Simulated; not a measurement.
Geometry optimisation: input, command and trajectory.

```yaml
crystal:
  lattice:
    - [5.9389047634, 0.0, 0.0]
    - [-2.9694523817, 5.1432423958, 0.0]
    - [0.0, 0.0, 5.1835369615]
  atoms:
    - { symbol: Li, position: [0.4681092263, 0.0, 0.7173769876] }
    - { symbol: Li, position: [0.0, 0.4681092263, 0.7173769876] }
    - { symbol: Li, position: [0.5318907737, 0.5318907737, 0.7173769876] }
    - { symbol: Bi, position: [0.2291473682, 0.0, 0.1513745791] }
    - { symbol: Bi, position: [0.0, 0.2291473682, 0.1513745791] }
    - { symbol: Bi, position: [0.7708526318, 0.7708526318, 0.1513745791] }
basis:
  ecutwfc: 420
kpoints:
  mp_grid: { grid: [3, 3, 4] }
hamiltonian:
  xc: pbe
scf:
  occupations: { method: gaussian, width: 0.1 }
  lower_state_search: "off"
output:
  forces: true
  stress: true
  eigenvalues: true
relax:
  adjacent_minimum: "off"
  f_tol: 0.04
  max_steps: 70
  cell: { stress_tol: 0.4 }
```

```bash
dft run input.yaml --threads 1 --pin off --max-ram 2560MiB --backend cpu --events-out ev --progress --plain --runs-dir out
```

These are results of an electronic-structure code, DFT PBE, scalar-relativistic, plane waves, PAW, not measurements.

Of 9 frames 9 are shown, positions in Å and forces in eV/Å; the SCF threshold varies from step to step. Steps run on the plane waves of an earlier cell, with a Pulay correction in the pressure. The basis is chosen afresh for the last frame, the zero of the energies, and at times for earlier ones too; energy and pressure step there, also at an unchanged geometry.

```xyz
6
Lattice="5.9389 0.0000 0.0000 -2.9695 5.1432 0.0000 0.0000 0.0000 5.1835" Properties=species:S:1:pos:R:3:forces:R:3 pbc="T T T" step=1 free_energy_over_end_meV_per_atom=1604.42 pressure_GPa=26.90
Li    2.7801    0.0000    3.7186    0.4590    0.0000   -0.5290
Li   -1.3900    2.4076    3.7186   -0.2295    0.3975   -0.5290
Li    1.5794    2.7356    3.7186   -0.2295   -0.3975   -0.5290
Bi    1.3609    0.0000    0.7847   19.3790    0.0000    0.5290
Bi   -0.6804    1.1786    0.7847   -9.6895   16.7827    0.5290
Bi    2.2890    3.9647    0.7847   -9.6895  -16.7827    0.5290
6
Lattice="6.0253 0.0000 0.0000 -3.0126 5.2180 0.0000 0.0000 0.0000 5.1776" Properties=species:S:1:pos:R:3:forces:R:3 pbc="T T T" step=2 free_energy_over_end_meV_per_atom=456.66 pressure_GPa=7.34
Li    2.8292    0.0000    3.7048    0.5430    0.0000   -0.7561
Li   -1.4146    2.4502    3.7048   -0.2715    0.4702   -0.7561
Li    1.5980    2.7679    3.7048   -0.2715   -0.4702   -0.7561
Bi    1.5804    0.0000    0.7933    4.1591    0.0000    0.7561
Bi   -0.7902    1.3687    0.7933   -2.0796    3.6019    0.7561
Bi    2.2224    3.8494    0.7933   -2.0796   -3.6019    0.7561
6
Lattice="6.1946 0.0000 0.0000 -3.0973 5.3647 0.0000 0.0000 0.0000 4.9237" Properties=species:S:1:pos:R:3:forces:R:3 pbc="T T T" step=3 free_energy_over_end_meV_per_atom=235.55 pressure_GPa=3.07
Li    3.0455    0.0000    3.4106    0.4324    0.0000   -0.1982
Li   -1.5228    2.6375    3.4106   -0.2162    0.3745   -0.1982
Li    1.5746    2.7272    3.4106   -0.2162   -0.3745   -0.1982
Bi    1.6536    0.0000    0.8669    2.2219    0.0000    0.1978
Bi   -0.8268    1.4320    0.8669   -1.1109    1.9242    0.1978
Bi    2.2705    3.9327    0.8669   -1.1109   -1.9242    0.1978
6
Lattice="6.1829 0.0000 0.0000 -3.0914 5.3545 0.0000 0.0000 0.0000 4.7765" Properties=species:S:1:pos:R:3:forces:R:3 pbc="T T T" step=4 free_energy_over_end_meV_per_atom=133.42 pressure_GPa=1.58
Li    3.2412    0.0000    3.2689    0.5029    0.0000    0.0002
Li   -1.6206    2.8069    3.2689   -0.2514    0.4355    0.0002
Li    1.4709    2.5476    3.2689   -0.2514   -0.4355    0.0002
Bi    1.7150    0.0000    0.8807    0.9497    0.0000   -0.0002
Bi   -0.8575    1.4852    0.8807   -0.4749    0.8225   -0.0002
Bi    2.2340    3.8693    0.8807   -0.4749   -0.8225   -0.0002
6
Lattice="6.2048 0.0000 0.0000 -3.1024 5.3735 0.0000 0.0000 0.0000 4.7091" Properties=species:S:1:pos:R:3:forces:R:3 pbc="T T T" step=5 free_energy_over_end_meV_per_atom=68.67 pressure_GPa=0.22
Li    3.4567    0.0000    3.2220    0.4291    0.0000    0.0032
Li   -1.7283    2.9936    3.2220   -0.2145    0.3716    0.0032
Li    1.3741    2.3800    3.2220   -0.2145   -0.3716    0.0032
Bi    1.7608    0.0000    0.8691    0.3739    0.0000   -0.0032
Bi   -0.8804    1.5249    0.8691   -0.1869    0.3238   -0.0032
Bi    2.2220    3.8486    0.8691   -0.1869   -0.3238   -0.0032
6
Lattice="6.2005 0.0000 0.0000 -3.1002 5.3698 0.0000 0.0000 0.0000 4.6055" Properties=species:S:1:pos:R:3:forces:R:3 pbc="T T T" step=6 free_energy_over_end_meV_per_atom=25.67 pressure_GPa=-0.21
Li    3.6567    0.0000    3.1523    0.2923    0.0000   -0.0015
Li   -1.8283    3.1668    3.1523   -0.1461    0.2531   -0.0015
Li    1.2719    2.2030    3.1523   -0.1461   -0.2531   -0.0015
Bi    1.7967    0.0000    0.8488    0.0568    0.0000    0.0015
Bi   -0.8983    1.5560    0.8488   -0.0284    0.0492    0.0015
Bi    2.2019    3.8138    0.8488   -0.0284   -0.0492    0.0015
6
Lattice="6.1312 0.0000 0.0000 -3.0656 5.3098 0.0000 0.0000 0.0000 4.6098" Properties=species:S:1:pos:R:3:forces:R:3 pbc="T T T" step=7 free_energy_over_end_meV_per_atom=3.82 pressure_GPa=0.01
Li    3.8171    0.0000    3.1493    0.1211    0.0000    0.0229
Li   -1.9085    3.3057    3.1493   -0.0605    0.1049    0.0229
Li    1.1571    2.0041    3.1493   -0.0605   -0.1049    0.0229
Bi    1.8150    0.0000    0.8555   -0.0039    0.0000   -0.0229
Bi   -0.9075    1.5718    0.8555    0.0019   -0.0033   -0.0229
Bi    2.1581    3.7380    0.8555    0.0019    0.0033   -0.0229
6
Lattice="6.1086 0.0000 0.0000 -3.0543 5.2902 0.0000 0.0000 0.0000 4.5972" Properties=species:S:1:pos:R:3:forces:R:3 pbc="T T T" step=8 free_energy_over_end_meV_per_atom=-0.14 pressure_GPa=0.22
Li    3.9275    0.0000    3.1463    0.0129    0.0000   -0.0004
Li   -1.9638    3.4014    3.1463   -0.0065    0.0112   -0.0004
Li    1.0905    1.8888    3.1463   -0.0065   -0.0112   -0.0004
Bi    1.8277    0.0000    0.8475   -0.0250    0.0000    0.0004
Bi   -0.9138    1.5828    0.8475    0.0125   -0.0217    0.0004
Bi    2.1405    3.7074    0.8475    0.0125    0.0217    0.0004
6
Lattice="6.1086 0.0000 0.0000 -3.0543 5.2902 0.0000 0.0000 0.0000 4.5972" Properties=species:S:1:pos:R:3:forces:R:3 pbc="T T T" step=9 free_energy_over_end_meV_per_atom=0.00 pressure_GPa=0.20
Li    3.9275    0.0000    3.1463    0.0129    0.0000   -0.0004
Li   -1.9638    3.4014    3.1463   -0.0064    0.0112   -0.0004
Li    1.0905    1.8888    3.1463   -0.0064   -0.0112   -0.0004
Bi    1.8277    0.0000    0.8475   -0.0251    0.0000    0.0004
Bi   -0.9138    1.5828    0.8475    0.0125   -0.0217    0.0004
Bi    2.1405    3.7074    0.8475    0.0125    0.0217    0.0004
```

The start is a random arrangement. At the end the space group is P-62m (tolerance 0.05 Å).

The run took 37 s on 1 thread of Arm Neoverse V2, with other jobs on the host, peak memory 0.36 GiB.

The k mesh is coarse. Spin–orbit coupling is left out, which can shift energies with elements as heavy as these.